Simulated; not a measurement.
A relaxed cell of Al3Ni2 is given with its symmetry left out. The cell was found from a structure generator's guess, not taken from experiment.

Level of theory: DFT PBE, scalar-relativistic, plane waves, PAW. Cutoff 420 eV, Γ-centred mesh, Gaussian smearing, no spin polarisation.

```
Al Ni
1.0
     2.76001    0.00000    0.00000
    -1.38001    2.39024    0.00000
     0.00000    0.00000   20.56787
Al Ni
6 4
Direct
  0.33333 0.66667 0.94014
  0.33333 0.66667 0.17721
  0.33333 0.66667 0.36216
  0.66667 0.33333 0.82279
  0.66667 0.33333 0.05986
  0.66667 0.33333 0.63784
  0.33333 0.66667 0.73089
  0.33333 0.66667 0.54755
  0.66667 0.33333 0.26911
  0.66667 0.33333 0.45245
```

Energies over the elements count from the elements' standard structures at the same level, with no fitted energy shifts.

Problem. Find its symmetry and describe it.

Solution. P-3m1 (No. 164), with Al and Ni ordered on hcp sites. Conventional cell: a = 2.760 Å, c = 20.568 Å. Around Al on its first site lie 12 Al at 2.76–2.93 Å; Al on its second site is surrounded by 3 Ni at 2.47 Å and 9 Al at 2.76–2.89 Å; Al on its third site is surrounded by 6 Ni at 2.45–2.49 Å and 6 Al at 2.76 Å; around Ni on its first site lie 6 Al at 2.47–2.49 Å and 6 Ni at 2.76 Å; 1 more site not described.

Problem. What is its formation energy per atom?

Solution. −0.24 eV/atom. A negative formation energy is needed for stability but isn't enough: competing phases decide.

Problem. Is it a metal?

Solution. Yes, bands cross the Fermi level on the 18×18×2 mesh.

The last run used an 18×18×2 mesh (in the run's order of axes) for its 10-atom cell and Gaussian smearing of 0.10 eV. Trial moments died out on the coarse mesh, so the last step has no spin; another magnetic start might hold. Symmetry constrained the relaxation, so the result can be a saddle point.

Wall times with 10 atoms in the input, where recorded: PBE single point, 16 s; PBE cell relaxation (2 runs), 79 s to 1.8 min each. They ran on 4 threads of Arm Neoverse N1. Launch command: `dft run input.yaml --threads 4 --pin off --max-ram 8192MiB --backend cpu --events-out ev --progress --plain --runs-dir out`. Each time covers all that its run computed. The hosts were shared with other jobs. The program was a development build.
